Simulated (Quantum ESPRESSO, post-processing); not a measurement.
# AlN(10-10), stepped through the number of layers, part 4 of 10

What law, if any, do the results for AlN(10-10) follow against the number of layers?

Quantum ESPRESSO 7.5; plane-wave DFT, PBE, GBRV ultrasoft pseudopotentials.

So far. Step 2 (Relaxing cell and ions of the reference):  The last row is no step: it is a fresh SCF in the final cell with a new plane-wave basis, -0 meV from the row before. Step 4 (Relaxing the ions, 2 layers): The relaxation lowers the energy by 155 meV an atom.

**8. Electrostatic potential, 2 layers**

m0.f1.pot.in

```
&inputpp
  prefix = 'm0.f1'
  outdir = './out'
  filplot = 'm0.f1.pot.dat'
  plot_num = 11
/
```

Started as:

```bash
$ OMP_NUM_THREADS=1 mpirun -n 4 pp.x -in m0.f1.pot.in > m0.f1.pot.out
```

Log:

```text
[banner, memory and clock lines left out]
Program POST-PROC v.7.5 starts
[citation notice left out]

[...]
./out/m0.f1.save/

[...]
negative rho (up, down):  6.993E-04 0.000E+00

     Adding external electric field

     Computed dipole along edir(3) :
        Dipole                0.0834 Ry au,          0.2121 Debye
        Dipole field          0.0005 Ry au,

        E field amplitude [Ha a.u.]:  1.9447E-03
        Potential amp.        0.1026 Ry
        Total length         35.6031 bohr

     Calling punch_plot, plot_num =  11

     Adding external electric field

     Computed dipole along edir(3) :
        Dipole                0.0834 Ry au,          0.2121 Debye
        Dipole field          0.0005 Ry au,

        E field amplitude [Ha a.u.]:  1.9447E-03
        Potential amp.        0.1026 Ry
        Total length         35.6031 bohr

     Writing data to file  m0.f1.pot.dat
     Message from routine chdens:
     namelist plot not found or invalid, exiting
```

Wall time 0.87 s (4 MPI ranks of Arm Neoverse V1, shared host); peak memory 0.11 GiB; 3.2 s of CPU time.

Numbers from this step:

- slope of the potential above: 0.1000 eV/Å
- upper vacuum line continued to the top atoms, over the valence top: 5.572 eV
- slope of the potential below: 0.09997 eV/Å
- lower vacuum line continued to the bottom atoms, over the valence top: 5.728 eV

Electrostatic potential energy of an electron, with the sawtooth; zero at the highest filled level of the SCF mesh. Potential energy, planar mean against z:

```
z (Å)  potential energy, planar mean (eV)
  0.0                                5.29
  0.5                                4.97
  1.0                                5.02
  1.5                                5.07
  2.0                                5.12
  2.5                                5.17
  3.0                                5.22
  3.5                                5.27
  4.0                                5.32
  4.5                                5.37
  5.0                                5.42
  5.5                                5.45
  6.0                                5.45
  6.5                                5.30
  7.0                                4.50
  7.5                               0.983
  8.0                               -9.16
  8.5                               -12.8
  9.0                               -10.2
  9.5                              -0.176
 10.0                               0.935
 10.5                               -7.40
 11.0                               -13.1
 11.5                               -10.9
 12.0                               -1.02
 12.5                                4.12
 13.0                                5.35
 13.5                                5.68
 14.0                                5.79
 14.5                                5.86
 15.0                                5.91
 15.5                                5.96
 16.0                                6.01
 16.5                                6.07
 17.0                                6.11
 17.5                                6.16
 18.0                                6.21
 18.5                                6.27
 19.0                                6.29
 19.5                                5.51
```

The slope in the vacuum is 0.100 eV/Å for an applied 0.10 V/Å, as it should be.

**9. Response between 0 and 0.1 V/A, ions held, 2 layers**

The polarisability follows from the two dipoles.

Read from the output:

```
change of slope in the vacuum : 0.09999 eV/Å
polarisability a cell         : 6.359 Å³
sheet polarisability 4πα/A    : 5.080 Å
```

The change of the potential energy, second field less first by z:

```
z (Å)  change of the potential energy, second field less first (eV)
    0                                                        -0.363
    1                                                        -0.627
    2                                                        -0.527
    3                                                        -0.427
    4                                                        -0.327
    5                                                        -0.227
    6                                                        -0.131
    7                                                       -0.0526
    8                                                       -0.0230
    9                                                       -0.0166
   10                                                       0.00473
   11                                                        0.0197
   12                                                        0.0286
   13                                                        0.0785
   14                                                         0.167
   15                                                         0.266
   16                                                         0.366
   17                                                         0.466
   18                                                         0.566
   19                                                         0.644
```

**10. Relaxation with pw.x, 2 layers: field 0.1 V/Å**

Now the ions may follow the field.

m0.r1.in

```
&control
  prefix = 'm0.r1'
  outdir = './out'
  pseudo_dir = './pseudo'
  nstep = 90
  forc_conv_thr = 6e-05
  calculation = 'relax'
  tefield = .true.
  dipfield = .true.
  etot_conv_thr = 1e-07
/
&system
  ibrav = 0
  nat = 8
  ntyp = 2
  ecutwfc = 40
  ecutrho = 200
  occupations = 'fixed'
  edir = 3
  emaxpos = 0.97
  eopreg = 0.04
  eamp = 0.00194469
/
&electrons
  conv_thr = 1e-10
  mixing_beta = 0.4
  electron_maxstep = 120
/
&ions
/
ATOMIC_SPECIES
  Al  26.9815  al_pbe_v1.uspp.F.UPF
  N   14.0070  n_pbe_v1.2.uspp.F.UPF
CELL_PARAMETERS angstrom
  3.13182983500000 0.00000000000000 0.00000000000000
  0.00000000000000 5.02319053700000 0.00000000000000
  0.00000000000000 0.00000000000000 19.62537428171616
ATOMIC_POSITIONS crystal
  Al  0.500000000000 0.522803455300 0.424249666500
  N   0.500000000000 0.872862571400 0.410334885300
  Al  0.000000000000 -0.003223391600 0.445521390400
  N   0.000000000000 0.371557364900 0.452938161200
  Al  0.000000000000 0.496776608400 0.554478609600
  N   0.000000000000 0.871557364900 0.547061838800
  Al  0.500000000000 0.022803455300 0.575750333500
  N   0.500000000000 0.372862571400 0.589665114700
K_POINTS automatic
  6 4 1 0 0 0
```

Started as:

```bash
$ OMP_NUM_THREADS=1 mpirun -n 4 pw.x -nk 2 -in m0.r1.in > m0.r1.out
```

Log:

```text
[banner, memory and clock lines left out]
Program PWSCF v.7.5 starts
[citation notice left out]

[...]
bravais-lattice index     =            0
     lattice parameter (alat)  =       5.9183  a.u.
     unit-cell volume          =    2083.4945 (a.u.)^3
     number of atoms/cell      =            8
     number of atomic types    =            2
     number of electrons       =        32.00
     number of Kohn-Sham states=           16
     kinetic-energy cutoff     =      40.0000  Ry
     charge density cutoff     =     200.0000  Ry
     scf convergence threshold =      1.0E-10
     mixing beta               =       0.4000
     number of iterations used =            8  plain     mixing
     energy convergence thresh.=      1.0E-07
     force convergence thresh. =      6.0E-05
     Exchange-correlation= SLA  PW   PBE  PBE
                           (   1   4   3   4   0   0   0)
     nstep                     =           90

[...]
PseudoPot. # 1 for Al read from file:
     ./pseudo/al_pbe_v1.uspp.F.UPF
     Pseudo is Ultrasoft + core correction, Zval =  3.0
     Generated by new atomic code, or converted to UPF format
     Using radial grid of  893 points,  3 beta functions with:
                l(1) =   0
                l(2) =   1
                l(3) =   2
     Q(r) pseudized with  8 coefficients,  rinner =    0.900   0.900   0.900
                                                       0.900   0.900

     PseudoPot. # 2 for N  read from file:
     ./pseudo/n_pbe_v1.2.uspp.F.UPF
     Pseudo is Ultrasoft + core correction, Zval =  5.0
     Generated by new atomic code, or converted to UPF format
     Using radial grid of  729 points,  4 beta functions with:
                l(1) =   0
                l(2) =   0
                l(3) =   1
                l(4) =   1
     Q(r) pseudized with  8 coefficients,  rinner =    0.900   0.900   0.900

     atomic species   valence    mass     pseudopotential
     Al                3.00    26.98150     Al( 1.00)
     N                 5.00    14.00700     N ( 1.00)

     No symmetry found

[...]
number of k points=    14
[...]
Dense  grid:    99591 G-vectors     FFT dimensions: (  27,  45, 180)

     Smooth grid:    71185 G-vectors     FFT dimensions: (  24,  40, 150)

     Initial potential from superposition of free atoms

     starting charge      31.9901, renormalised to      32.0000

     negative rho (up, down):  2.608E-04 0.000E+00

     Adding external electric field

     Computed dipole along edir(3) :
        Dipole                0.0000 Ry au,          0.0000 Debye
        Dipole field          0.0000 Ry au,

        E field amplitude [Ha a.u.]:  1.9447E-03
        Potential amp.        0.1385 Ry
        Total length         35.6031 bohr

     Starting wfcs are   32 randomized atomic wfcs

     per-process dynamical memory:    43.6 Mb

     Self-consistent Calculation

     iteration #  1     ecut=    40.00 Ry     beta= 0.40
     Davidson diagonalization with overlap
     ethr =  1.00E-02,  avg # of iterations =  2.0

     negative rho (up, down):  2.863E-04 0.000E+00

     Adding external electric field

     Computed dipole along edir(3) :
        Dipole                0.0657 Ry au,          0.1669 Debye
        Dipole field          0.0004 Ry au,

        E field amplitude [Ha a.u.]:  1.9447E-03
        Potential amp.        0.1103 Ry
        Total length         35.6031 bohr

     total energy              =    -107.19242605 Ry
     estimated scf accuracy    <       3.20513395 Ry

     iteration #  2     ecut=    40.00 Ry     beta= 0.40
[...]
negative rho (up, down):  4.162E-04 0.000E+00

[...]
Dipole                0.0789 Ry au,          0.2006 Debye
[...]
E field amplitude [Ha a.u.]:  1.9447E-03
[...]
total energy              =    -107.91465766 Ry
     estimated scf accuracy    <       0.11436430 Ry

     iteration #  3     ecut=    40.00 Ry     beta= 0.40
[...]
negative rho (up, down):  5.308E-04 0.000E+00

[...]
Dipole                0.0780 Ry au,          0.1984 Debye
[...]
E field amplitude [Ha a.u.]:  1.9447E-03
[...]
total energy              =    -107.91172911 Ry
     estimated scf accuracy    <       0.04345826 Ry

     iteration #  4     ecut=    40.00 Ry     beta= 0.40
[...]
negative rho (up, down):  6.197E-04 0.000E+00

[...]
Dipole                0.0854 Ry au,          0.2170 Debye
[...]
E field amplitude [Ha a.u.]:  1.9447E-03
[...]
total energy              =    -107.91939737 Ry
     estimated scf accuracy    <       0.01012401 Ry

     iteration #  5     ecut=    40.00 Ry     beta= 0.40
[...]
negative rho (up, down):  6.569E-04 0.000E+00

[...]
Dipole                0.0836 Ry au,          0.2126 Debye
[...]
E field amplitude [Ha a.u.]:  1.9447E-03
[...]
total energy              =    -107.91892972 Ry
     estimated scf accuracy    <       0.00214289 Ry

     iteration #  6     ecut=    40.00 Ry     beta= 0.40
[...]
negative rho (up, down):  6.695E-04 0.000E+00

[...]
Dipole                0.0832 Ry au,          0.2114 Debye
[...]
E field amplitude [Ha a.u.]:  1.9447E-03
[...]
total energy              =    -107.91957413 Ry
     estimated scf accuracy    <       0.00022206 Ry

[...]
iteration # 13     ecut=    40.00 Ry     beta= 0.40
[...]
negative rho (up, down):  6.984E-04 0.000E+00

[...]
Dipole                0.0834 Ry au,          0.2120 Debye
[...]
E field amplitude [Ha a.u.]:  1.9447E-03
[...]
total energy              =    -107.91964149 Ry
     estimated scf accuracy    <          3.4E-09 Ry

[...]
number of scf cycles    =   1
     number of bfgs steps    =   0

     energy             new  =    -107.9196414974 Ry

     new trust radius        =       0.0016690186 bohr
     new conv_thr            =            1.0E-10 Ry

ATOMIC_POSITIONS (crystal)
Al               0.5000000000        0.5227743472        0.4242877355
N                0.4999999999        0.8728614291        0.4102926231
Al               0.0000000000       -0.0032160615        0.4455662509
N               -0.0000000000        0.3715568676        0.4528971715
Al               0.0000000000        0.4967651151        0.5545235166
N                0.0000000001        0.8715603808        0.5470207717
Al               0.5000000000        0.0228300229        0.5757890942
N                0.5000000001        0.3728678988        0.5896228363

[...]
NEW-OLD atomic charge density approx. for the potential

     negative rho (up, down):  6.992E-04 0.000E+00

     Adding external electric field

     Computed dipole along edir(3) :
        Dipole                0.0834 Ry au,          0.2120 Debye
        Dipole field          0.0005 Ry au,

        E field amplitude [Ha a.u.]:  1.9447E-03
        Potential amp.        0.1026 Ry
        Total length         35.6031 bohr

     per-process dynamical memory:    63.1 Mb

[...]
!    total energy              =    -107.91965536 Ry
[...]
Total force =     0.002096     Total SCF correction =     0.000007
[...]
number of bfgs steps    =   1
[...]
energy             new  =    -107.9196553588 Ry
[...]
new trust radius        =       0.0016751539 bohr
[...]
!    total energy              =    -107.91966031 Ry
[...]
Total force =     0.000851     Total SCF correction =     0.000007
[...]
number of bfgs steps    =   2
[...]
energy             new  =    -107.9196603096 Ry
[...]
new trust radius        =       0.0006588387 bohr
[...]
!    total energy              =    -107.91966103 Ry
[...]
Total force =     0.000621     Total SCF correction =     0.000005
[...]
number of bfgs steps    =   3
[...]
energy             new  =    -107.9196610254 Ry
[...]
new trust radius        =       0.0007247226 bohr
[...]
!    total energy              =    -107.91966157 Ry
[...]
Total force =     0.000399     Total SCF correction =     0.000005
[...]
number of bfgs steps    =   4
[...]
energy             new  =    -107.9196615700 Ry
[...]
new trust radius        =       0.0006317694 bohr
[...]
!    total energy              =    -107.91966183 Ry
[...]
Total force =     0.000298     Total SCF correction =     0.000003
[...]
number of bfgs steps    =   5
[...]
energy             new  =    -107.9196618347 Ry
[...]
new trust radius        =       0.0002965183 bohr
[...]
!    total energy              =    -107.91966193 Ry
[...]
Total force =     0.000196     Total SCF correction =     0.000002
[...]
number of bfgs steps    =   6
[...]
energy             new  =    -107.9196619325 Ry
[...]
new trust radius        =       0.0002285932 bohr
[...]
Self-consistent Calculation

     iteration #  1     ecut=    40.00 Ry     beta= 0.40
     Davidson diagonalization with overlap
     ethr =  1.00E-06,  avg # of iterations =  1.3

     Threshold (ethr) on eigenvalues was too large:
     Diagonalizing with lowered threshold

     Davidson diagonalization with overlap
     ethr =  2.62E-11,  avg # of iterations =  4.8

     negative rho (up, down):  6.993E-04 0.000E+00

     Adding external electric field

     Computed dipole along edir(3) :
        Dipole                0.0937 Ry au,          0.2383 Debye
        Dipole field          0.0006 Ry au,

        E field amplitude [Ha a.u.]:  1.9447E-03
        Potential amp.        0.0982 Ry
        Total length         35.6031 bohr

     total energy              =    -107.91966197 Ry
     estimated scf accuracy    <       0.00000004 Ry

[...]
iteration #  7     ecut=    40.00 Ry     beta= 0.40
[...]
negative rho (up, down):  6.993E-04 0.000E+00

[...]
Dipole                0.0939 Ry au,          0.2387 Debye
[...]
E field amplitude [Ha a.u.]:  1.9447E-03
[...]
End of self-consistent calculation

          k = 0.0000 0.0000 0.0000 (  8879 PWs)   bands (ev):

   -17.1482 -16.0266 -14.9082 -14.3969  -7.9355  -6.6923  -6.2745  -4.9483
    -4.5478  -3.9084  -3.4652  -2.9092  -2.8545  -2.7276  -2.6091  -2.2026

          k = 0.0000 0.1559 0.0000 (  8863 PWs)   bands (ev):

   -16.9399 -16.0124 -15.1343 -14.6122  -7.3038  -6.9721  -5.5699  -5.3026
    -4.4158  -3.9174  -3.7676  -3.2648  -2.9927  -2.7764  -2.7299  -2.2169

[...]
highest occupied level (ev):    -2.1000

!    total energy              =    -107.91966198 Ry
     estimated scf accuracy    <          9.7E-13 Ry

     The total energy is the sum of the following terms:
     one-electron contribution =    -794.98368570 Ry
     hartree contribution      =     407.14361255 Ry
     xc contribution           =     -39.35937645 Ry
     ewald contribution        =     319.28009971 Ry
     electric field correction =      -0.00031208 Ry

     convergence has been achieved in   7 iterations

     negative rho (up, down):  6.993E-04 0.000E+00

     Forces acting on atoms (cartesian axes, Ry/au):

     atom    1 type  1   force =     0.00000000    0.00001735   -0.00001199
     atom    2 type  2   force =     0.00000000    0.00001949   -0.00000575
     atom    3 type  1   force =     0.00000000    0.00003714    0.00002446
     atom    4 type  2   force =     0.00000000    0.00003951   -0.00000550
     atom    5 type  1   force =    -0.00000000   -0.00003724    0.00001998
     atom    6 type  2   force =    -0.00000000   -0.00003852   -0.00000539
     atom    7 type  1   force =    -0.00000000   -0.00001838   -0.00000749
     atom    8 type  2   force =    -0.00000000   -0.00001935   -0.00000832

     Total force =     0.000093     Total SCF correction =     0.000002
     Energy error            =      4.4E-08 Ry
     Gradient error          =      4.0E-05 Ry/Bohr

     bfgs converged in   8 scf cycles and   7 bfgs steps
     (criteria: energy <  1.0E-07 Ry, force <  6.0E-05 Ry/Bohr)

     End of BFGS Geometry Optimization

     Final energy             =    -107.9196619766 Ry

     File ./out/m0.r1.bfgs deleted, as requested
Begin final coordinates

ATOMIC_POSITIONS (crystal)
Al               0.5000000000        0.5229164916        0.4243869165
N                0.5000000000        0.8728885868        0.4102052454
Al              -0.0000000000       -0.0032932052        0.4455668107
N               -0.0000000000        0.3714858109        0.4528811588
Al               0.0000000000        0.4968378167        0.5545229580
N                0.0000000000        0.8716339631        0.5470076652
Al               0.5000000000        0.0226882788        0.5758928226
N                0.5000000000        0.3728422573        0.5895364229
End final coordinates

[...]
```

It took 86 s on 4 MPI ranks; peak memory 0.4 GiB.

Hardly anything moved in the relaxation; the energy changed by under 0.2 meV an atom.

Read from the output:

- free energy: -1468.3218 eV
- dipole along the normal: 0.04970 e·Å
- valence top, on the run's zero: -2.1 eV

**11. Electrostatic potential, 2 layers**

m0.r1.pot.in

```
&inputpp
  prefix = 'm0.r1'
  outdir = './out'
  filplot = 'm0.r1.pot.dat'
  plot_num = 11
/
```

Started as:

```bash
$ OMP_NUM_THREADS=1 mpirun -n 4 pp.x -in m0.r1.pot.in > m0.r1.pot.out
```

Log:

```text
[banner, memory and clock lines left out]
Program POST-PROC v.7.5 starts
[citation notice left out]

[...]
./out/m0.r1.save/

[...]
negative rho (up, down):  6.993E-04 0.000E+00

     Adding external electric field

     Computed dipole along edir(3) :
        Dipole                0.0939 Ry au,          0.2387 Debye
        Dipole field          0.0006 Ry au,

        E field amplitude [Ha a.u.]:  1.9447E-03
        Potential amp.        0.0981 Ry
        Total length         35.6031 bohr

     Calling punch_plot, plot_num =  11

     Adding external electric field

     Computed dipole along edir(3) :
        Dipole                0.0939 Ry au,          0.2387 Debye
        Dipole field          0.0006 Ry au,

        E field amplitude [Ha a.u.]:  1.9447E-03
        Potential amp.        0.0981 Ry
        Total length         35.6031 bohr

     Writing data to file  m0.r1.pot.dat
     Message from routine chdens:
     namelist plot not found or invalid, exiting
```

Wall time 0.86 s (4 MPI ranks); peak memory 0.11 GiB.

This step gave:

| Item | Value |
| --- | --- |
| upper vacuum line continued to the top atoms, over the valence top | 5.540 eV |
| slope of the potential below | 0.09998 eV/Å |
| lower vacuum line continued to the bottom atoms, over the valence top | 5.760 eV |

Electrostatic potential energy of an electron, with the sawtooth; zero at the highest filled level of the SCF mesh. Potential energy, planar mean against z:

| z (Å) | potential energy, planar mean (eV) |
| --- | --- |
| 0.0 | 5.30 |
| 0.5 | 5.01 |
| 1.0 | 5.06 |
| 1.5 | 5.11 |
| 2.0 | 5.16 |
| 2.5 | 5.21 |
| 3.0 | 5.26 |
| 3.5 | 5.31 |
| 4.0 | 5.35 |
| 4.5 | 5.40 |
| 5.0 | 5.45 |
| 5.5 | 5.49 |
| 6.0 | 5.49 |
| 6.5 | 5.33 |
| 7.0 | 4.54 |
| 7.5 | 1.01 |
| 8.0 | -9.13 |
| 8.5 | -12.8 |
| 9.0 | -10.2 |
| 9.5 | -0.179 |
| 10.0 | 0.938 |
| 10.5 | -7.40 |
| 11.0 | -13.1 |
| 11.5 | -11.0 |
| 12.0 | -1.04 |
| 12.5 | 4.09 |
| 13.0 | 5.32 |
| 13.5 | 5.64 |
| 14.0 | 5.76 |
| 14.5 | 5.83 |
| 15.0 | 5.88 |
| 15.5 | 5.93 |
| 16.0 | 5.98 |
| 16.5 | 6.03 |
| 17.0 | 6.08 |
| 17.5 | 6.13 |
| 18.0 | 6.18 |
| 18.5 | 6.23 |
| 19.0 | 6.26 |
| 19.5 | 5.51 |

The slope in the vacuum is 0.100 eV/Å for an applied 0.10 V/Å, as it should be.

[end of part 4 of 10]

[Logs are printed without paths, hosts, clocks, repeated set-up lines and the standing remarks that a program may print on its own settings, such as how far it seeks lower states.]

[Hosts, paths, dates, database ids (printed as entryN), source tags and the programs' standing remarks are cut or masked in the printed files.]

[Maps of the electrostatic potential energy from the unnamed code leave out the sawtooth potential of an applied field or a dipole correction, so their vacuum need not be flat; planar profiles and work functions include it.]
